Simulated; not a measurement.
Mg2Zn3O5: balancing the decomposition

The calculation used DFT PBE, scalar-relativistic, plane waves, PAW. Settings: cutoff 420 eV, Γ-centred meshes spaced at most about 0.3 Å⁻¹ (2π included), Gaussian smearing. No spin polarisation.

The zero of energy is the elements' standard structures at the same level (O₂ as a molecule); no fitted shifts are applied.

Temperature and zero-point effects are left out.

A trial structure of Mg2Zn3O5 (reached from: Mg and Zn ordered on rock salt sites; relaxed: space group I4/mmm (No. 139), a = 3.042 Å, c = 21.509 Å) has a formation energy of -1.838 eV/atom. At its composition the lowest mixture among the elements and 18 reference phases computed alike (known compounds that weren't computed, and may change it: Mg21Zn25, Mg4Zn7) consists of these:

```tsv
phase	source	ΔE_f (eV/atom)
MgO (Fm-3m)	Materials Project	-2.685
ZnO (P6_3mc)	COD	-1.424
```

**Question.** Write the balanced decomposition and find its energy per atom, per formula unit and per mole of formula units.

**Answer.** Balancing Mg, Zn and O gives Mg2Zn3O5 → 2 MgO + 3 ZnO. The left side holds 10 atoms, and the products take 4/10 (MgO) and 6/10 (ZnO) of them. The mixture therefore lies at 4/10 × (-2.685) + 6/10 × (-1.424) = -1.928 eV/atom. The reaction energy is -1.928 − (-1.838) = -0.090 eV/atom. Times 10 atoms that is -0.900 eV per Mg2Zn3O5, and times 96.485 it is -87 kJ per mole of Mg2Zn3O5. Decomposition is downhill, so the trial structure is unstable against this mixture.
